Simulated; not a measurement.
Structure: AlInAs2 as one 8-atom ordering (I-42d) on the zincblende lattice, at its r2SCAN minimum. The symmetry is I-42d (No. 122, tetragonal); a = 5.891 Å, c = 11.731 Å in the conventional setting, 25.44 Å³ an atom. Al is surrounded by 4 As at 2.46 Å; As is surrounded by 2 Al at 2.46 Å and 2 In at 2.64 Å; In is surrounded by 4 As at 2.64 Å.

```
Al As In
1.0
    -2.94543    2.94543    5.86528
     2.94543   -2.94543    5.86528
     2.94543    2.94543   -5.86528
Al As In
2 4 2
Direct
  0.00000 0.00000 0.00000
  0.75000 0.25000 0.50000
  0.37500 0.34878 0.47378
  0.09878 0.62500 0.97378
  0.87500 0.90122 0.52622
  0.65122 0.12500 0.02622
  0.50000 0.50000 0.00000
  0.25000 0.75000 0.50000
```

4 runs of the program on this cell differ in the functional (and in the settings that go with it). Levels are in eV from each run's valence top; v1 is the last filled band, c1 the first empty one.

Run A, mean stress 0.0 GPa (compression positive):
```
point     v2     v1    c1    c2
    Γ  -0.03   0.00  1.30  1.86
    X  -0.73  -0.73  1.84  1.84
    P  -0.79  -0.79  2.39  2.39
```

Run B, mean stress 0.0 GPa (compression positive):
```
point     v2     v1    c1    c2
    Γ  -0.02   0.00  1.57  2.13
    X  -0.77  -0.77  2.16  2.16
    P  -0.84  -0.84  2.77  2.77
```

Run C, mean stress +2.0 GPa (compression positive):
```
point     v2     v1    c1    c2
    Γ  -0.03   0.00  0.78  1.54
    X  -0.71  -0.71  1.43  1.43
    P  -0.78  -0.78  2.02  2.02
```

Run D, mean stress -0.1 GPa (compression positive):
```
point     v2     v1    c1    c2
    Γ  -0.02   0.00  2.16  2.77
    X  -0.78  -0.78  2.78  2.78
    P  -0.86  -0.86  3.41  3.41
```

Question: Match the runs to PBE, r2SCAN, HSE06, PBE0.

Answer: A is r2SCAN, B is HSE06, C is PBE, D is PBE0. In order of the gap: PBE 0.78, r2SCAN 1.30, HSE06 1.57, PBE0 2.16 eV.

Simulation only: spin-unpolarised, and no claim that this is the phase found in nature.

No spin-orbit coupling is included; it can move band edges with weight on the heavy atoms by tenths of an eV.

The stress of a hybrid is loosely converged in these runs.

Wall time of the runs with 8 atoms in the input: r2SCAN single point, 27 s on 2 threads; PBE band structure, 29 s on 2 threads; PBE relaxation, 50 s on 2 threads; r2SCAN relaxation, 1.7 min on 2 threads; PBE0 single point, 2 min on one NVIDIA H100 GPU, with 2 threads; HSE06 single point, 2.1 min on one NVIDIA H100 GPU, with 2 threads. They ran on 2 threads of AMD EPYC 7R13 (Zen 3), plus one NVIDIA H100 GPU for 2 of the runs. The times give a sense of scale, and aren't a controlled comparison. The hosts were shared, so the times are rough. The program was a development build.
